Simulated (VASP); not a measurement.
# Li2O in VASP: relaxation of the atoms with LDA

Aim: the relaxation of the atoms of Li2O with LDA.

Program: VASP 6.6.1. These are calculated values, not measurements. Logs are shortened: lines on timing, memory, paths and dates and some standing lists are left out, and cuts for length are marked.

## 1. Starting point

The cell holds a slab with vacuum, 15 atoms: a = 3.172 Å, b = 3.172 Å, c = 25.654 Å, α = 90.00°, β = 90.00°, γ = 120.00°.

The cell was built by a generator and needn't be a form met in nature.

## 2. Relaxation of the atoms, LDA

Input file INCAR:

```
PREC = Accurate ; ENCUT = 520
EDIFF = 1E-7 ; ISMEAR = 0
SIGMA = 0.03 ; LREAL = False
LASPH = True ; NELM = 120
ALGO = Normal ; ISIF = 2
LWAVE = False ; LCHARG = False
LDIPOL = True ; IDIPOL = 3
DIPOL = 0.5 0.5 0.500 ; GGA = CA
IBRION = 2 ; NSW = 90
EDIFFG = -0.01 ; KPAR = 4
```

Input file KPOINTS:

```
regular mesh
0
Gamma
  9 9 1
```

Input file POSCAR:

```
Li2O
1.0
    3.1717981800      0.0000000000      0.0000000000
   -1.5858990900      2.7468577900      0.0000000000
    0.0000000000      0.0000000000     25.6538813400
Li O
10 5
Direct
    1.0000000000      0.0000000000      0.2728631900
    0.3333330000      0.6666670000      0.3233380400
    0.6666670000      0.3333330000      0.3738128900
    1.0000000000      1.0000000000      0.4242877300
    0.3333330000      0.6666670000      0.4747625800
    0.6666670000      0.3333330000      0.5252374200
    1.0000000000      1.0000000000      0.5757122700
    0.3333330000      0.6666670000      0.6261871100
    0.6666670000      0.3333330000      0.6766619600
    1.0000000000      1.0000000000      0.7271368100
    0.6666670000      0.3333330000      0.2980987200
    0.3333330000      0.6666670000      0.3990484100
    0.0000000000      1.0000000000      0.4999981000
    0.6666670000      0.3333330000      0.6009477900
    0.3333330000      0.6666670000      0.7019012800
```

Potentials or basis: VASP PAW LDA potentials, release 64 (Li_sv, O).

Launch:

```sh
cat potpaw_LDA.64/Li_sv/POTCAR potpaw_LDA.64/O/POTCAR > POTCAR
mpirun -np 4 vasp_std > vasp.out
```

OUTCAR:

```text
PREC = Accurate
   ENCUT = 520
   EDIFF = 1E-7
   ISMEAR = 0
   LREAL = False
   LASPH = True
   NELM = 120
   ISIF = 2
   GGA = CA
   IBRION = 2
   NSW = 90
   EDIFFG = -0.01

 ion  position               nearest neighbor table
   1  0.000  0.000  0.273-  11 1.94  11 1.94  11 1.94   2 2.24   2 2.24   2 2.24
   2  0.333  0.667  0.323-  12 1.94  11 1.94  11 1.94  11 1.94   3 2.24   1 2.24   3 2.24   1 2.24
                             1 2.24   3 2.24
   3  0.667  0.333  0.374-  12 1.94  12 1.94  12 1.94  11 1.94   4 2.24   2 2.24   2 2.24   4 2.24
                             4 2.24   2 2.24
   4  0.000  0.000  0.424-  13 1.94  12 1.94  12 1.94  12 1.94   3 2.24   5 2.24   3 2.24   3 2.24
                             5 2.24   5 2.24
   5  0.333  0.667  0.475-  13 1.94  13 1.94  13 1.94  12 1.94   6 2.24   6 2.24   4 2.24   4 2.24
                             4 2.24   6 2.24
   6  0.667  0.333  0.525-  14 1.94  13 1.94  13 1.94  13 1.94   5 2.24   5 2.24   7 2.24   7 2.24
                             7 2.24   5 2.24
   7  0.000  0.000  0.576-  14 1.94  14 1.94  14 1.94  13 1.94   8 2.24   6 2.24   8 2.24   8 2.24
                             6 2.24   6 2.24
   8  0.333  0.667  0.626-  14 1.94  14 1.94  14 1.94  15 1.94   7 2.24   9 2.24   9 2.24   7 2.24
                             7 2.24   9 2.24
   9  0.667  0.333  0.677-  15 1.94  15 1.94  15 1.94  14 1.94   8 2.24  10 2.24   8 2.24  10 2.24
                            10 2.24   8 2.24
  10  0.000  0.000  0.727-  15 1.94  15 1.94  15 1.94   9 2.24   9 2.24   9 2.24
  11  0.667  0.333  0.298-   1 1.94   1 1.94   1 1.94   2 1.94   2 1.94   2 1.94   3 1.94
  12  0.333  0.667  0.399-   2 1.94   3 1.94   3 1.94   3 1.94   4 1.94   4 1.94   4 1.94   5 1.94

  13  0.000  0.000  0.500-   4 1.94   5 1.94   5 1.94   5 1.94   6 1.94   6 1.94   6 1.94   7 1.94

  14  0.667  0.333  0.601-   6 1.94   7 1.94   7 1.94   7 1.94   8 1.94   8 1.94   8 1.94   9 1.94

  15  0.333  0.667  0.702-  10 1.94  10 1.94  10 1.94   9 1.94   9 1.94   9 1.94   8 1.94

  LATTYP: Found a hexagonal cell.
 ALAT       =     3.1717981800
 C/A-ratio  =     8.0881190682

  Lattice vectors:

 A1 = (   3.1717981800,   0.0000000000,   0.0000000000)
 A2 = (  -1.5858990900,   2.7468577900,   0.0000000000)
 A3 = (   0.0000000000,   0.0000000000,  25.6538813400)

Analysis of symmetry for initial positions (statically):
=====================================================================
 Subroutine PRICEL returns:
 Original cell was already a primitive cell.

 Routine SETGRP: Setting up the symmetry group for a
 hexagonal supercell.

 Subroutine GETGRP returns: Found 12 space group operations
 (whereof 12 operations were pure point group operations)
 out of a pool of 24 trial point group operations.

The static configuration has the point symmetry D_3d.

[... 162 lines left out ...]
 NGX is ok and might be reduce to    24
   NGX = 11   NGY = 11   NGZ = 95

--------------------------------------- Ionic step        1  -------------------------------------------

 number of electron      60.0000040 magnetization

 Free energy of the ion-electron system (eV)
  ---------------------------------------------------
  ext. energy  EPLUGINS =         0.00000000
  ---------------------------------------------------
  free energy    TOTEN  =       -77.95870308 eV

  energy without entropy =      -77.95870308  energy(sigma->0) =      -77.95870308

------------------------ aborting loop because EDIFF is reached ----------------------------------------

  FORCE on cell =-STRESS in cart. coord.  units (eV):
  Direction    XX          YY          ZZ          XY          YZ          ZX
  --------------------------------------------------------------------------------------
  -------------------------------------------------------------------------------------
  Total       -1.6002374     -1.6002374      0.1876672      0.0000000      0.0000000      0.0000000
  in kB      -11.4709715    -11.4709714      1.3452533      0.0000000      0.0000000      0.0000000
  external PRESSURE =      -7.1988965 kB  Pullay stress =       0.0000000 kB
[... 128 lines left out ...]
  FREE ENERGIE OF THE ION-ELECTRON SYSTEM (eV)
  ---------------------------------------------------
  free  energy   TOTEN  =       -77.9631809370 eV

  energy  without entropy=      -77.9631809370  energy(sigma->0) =      -77.96318094

 vacuum level on the upper side and lower side of the slab       (xc-potential included)         0.000        -0.016

[... ionic steps 4 to 13 ...]

--------------------------------------- Ionic step       14  -------------------------------------------

 number of electron      60.0000015 magnetization

------------------------ aborting loop because EDIFF is reached ----------------------------------------
[... 93 lines left out ...]
--------------------------------------- Ionic step       16  -------------------------------------------

 number of electron      60.0000014 magnetization

 dipolmoment           0.000000      0.000000      0.000779 electrons x Angstroem

 Free energy of the ion-electron system (eV)
  ---------------------------------------------------
  ext. energy  EPLUGINS =         0.00000000
  ---------------------------------------------------
  free energy    TOTEN  =       -77.96442591 eV

  energy without entropy =      -77.96442591  energy(sigma->0) =      -77.96442591

 E-fermi :  -1.0610     XC(G=0):  -5.9679

 val. band max:       -1.2426015278   @ k =   0.0000   0.0000   0.0000
 cond. band min:       1.8759711018   @ k =   0.0000   0.0000   0.0000
 fundamental gap:      3.1185726296
 Fermi energy:        -1.0609876730

 k-point     1 :       0.0000    0.0000    0.0000
  band No.  band energies     occupation
      1     -43.3689      2.00000
      2     -43.3527      2.00000
      3     -42.9960      2.00000
      4     -42.9391      2.00000
      5     -42.8619      2.00000
      6     -42.7733      2.00000
[... 481 lines left out ...]
     37       7.7236      0.00000
     38       7.7739      0.00000

------------------------ aborting loop because EDIFF is reached ----------------------------------------

 vacuum level on the upper side and lower side of the slab       (xc-potential included)        -0.132        -0.148

  FORCE on cell =-STRESS in cart. coord.  units (eV):
  Direction    XX          YY          ZZ          XY          YZ          ZX
  --------------------------------------------------------------------------------------
  -------------------------------------------------------------------------------------
  Total       -1.6200055     -1.6200055     -0.1643660      0.0000000      0.0000000      0.0000000
  in kB      -11.6126750    -11.6126749     -1.1782236      0.0000000      0.0000000      0.0000000
  external PRESSURE =      -8.1345245 kB  Pullay stress =       0.0000000 kB
[... 30 lines left out ...]
  FREE ENERGIE OF THE ION-ELECTRON SYSTEM (eV)
  ---------------------------------------------------
  free  energy   TOTEN  =       -77.9644259057 eV

  energy  without entropy=      -77.9644259057  energy(sigma->0) =      -77.96442591

 reached required accuracy - stopping structural energy minimisation

 vacuum level on the upper side and lower side of the slab         2.847         2.831
```

Run time: 9.4 min. Hardware: 4 MPI ranks of Intel Xeon Platinum 8488C (Sapphire Rapids), shared host; peak memory 0.29 GiB.

What came out:

| Property | Result |
| --- | --- |
| Free energy | -77.9644 eV |
| Energy gained by relaxing | 0.4 meV/atom |
| Ionic steps | 16 |
| Largest force after relaxing | 0.005 eV/Å |
| Band gap on the k mesh | 3.12 eV, direct |

Forces in eV/Å, atoms in the order of the input:
```
Li   0.000  0.000  0.002
Li   0.000  0.000 -0.005
Li   0.000  0.000  0.000
Li   0.000  0.000 -0.003
Li   0.000  0.000 -0.004
Li   0.000  0.000  0.004
Li   0.000  0.000  0.003
Li   0.000  0.000  0.000
Li   0.000  0.000  0.005
Li   0.000  0.000 -0.002
O    0.000  0.000 -0.004
O    0.000  0.000  0.002
O    0.000  0.000  0.000
O    0.000  0.000 -0.002
O    0.000  0.000  0.004
```

The path:
| step | energy change (eV) | largest force (eV/Å) | pressure (GPa) |
| --- | --- | --- | --- |
| 1 | 0.0000 | 0.2074 | -0.72 |
| 2 | -0.0040 | 0.0615 | -0.72 |
| 3 | -0.0045 | 0.0605 | -0.72 |
| 4 | -0.0049 | 0.0335 | -0.71 |
| 5 | -0.0050 | 0.0345 | -0.71 |
| 6 | -0.0051 | 0.0101 | -0.71 |
| 7 | -0.0051 | 0.0157 | -0.71 |
| 8 | -0.0052 | 0.0126 | -0.71 |
| 9 | -0.0054 | 0.0149 | -0.73 |
| 10 | -0.0054 | 0.0215 | -0.76 |
| 11 | -0.0054 | 0.0178 | -0.74 |
| 12 | -0.0056 | 0.0125 | -0.77 |
| 13 | -0.0056 | 0.0181 | -0.78 |
| 14 | -0.0057 | 0.0111 | -0.80 |
| 15 | -0.0057 | 0.0130 | -0.81 |
| 16 | -0.0057 | 0.0051 | -0.81 |

Final structure:
```cif
data_structure
_symmetry_space_group_name_H-M 'P 1'
_symmetry_Int_Tables_number 1
_cell_length_a 3.1718
_cell_length_b 3.1718
_cell_length_c 25.6539
_cell_angle_alpha 90.000
_cell_angle_beta 90.000
_cell_angle_gamma 120.000
_cell_volume 223.51
loop_
_atom_site_label
_atom_site_type_symbol
_atom_site_fract_x
_atom_site_fract_y
_atom_site_fract_z
_atom_site_occupancy
Li1 Li 0.00000 0.00000 0.27281 1
Li2 Li 0.33333 0.66667 0.32257 1
Li3 Li 0.66667 0.33333 0.37330 1
Li4 Li 0.00000 0.00000 0.42400 1
Li5 Li 0.33333 0.66667 0.47466 1
Li6 Li 0.66667 0.33333 0.52534 1
Li7 Li 0.00000 0.00000 0.57600 1
Li8 Li 0.33333 0.66667 0.62670 1
Li9 Li 0.66667 0.33333 0.67743 1
Li10 Li 0.00000 0.00000 0.72719 1
O1 O 0.66667 0.33333 0.29696 1
O2 O 0.33333 0.66667 0.39864 1
O3 O 0.00000 0.00000 0.50000 1
O4 O 0.66667 0.33333 0.60135 1
O5 O 0.33333 0.66667 0.70304 1
```

Levels at points of the mesh, in eV from the valence-band top:
```csv
k point,band 26,band 27,band 28,band 29,band 30,band 31,band 32,band 33,band 34,band 35
"(0.00, 0.00, 0.00)",-0.18,-0.05,-0.05,0.00,0.00,3.12,3.16,4.52,5.49,6.12
```

Caveat: the cutoff is under 1.25 times the usual one of these potentials, so pressure, stress and relaxed cells hold a basis-set (Pulay) error. Expect the measured gap to be larger: semilocal functionals such as LDA lack the derivative discontinuity.
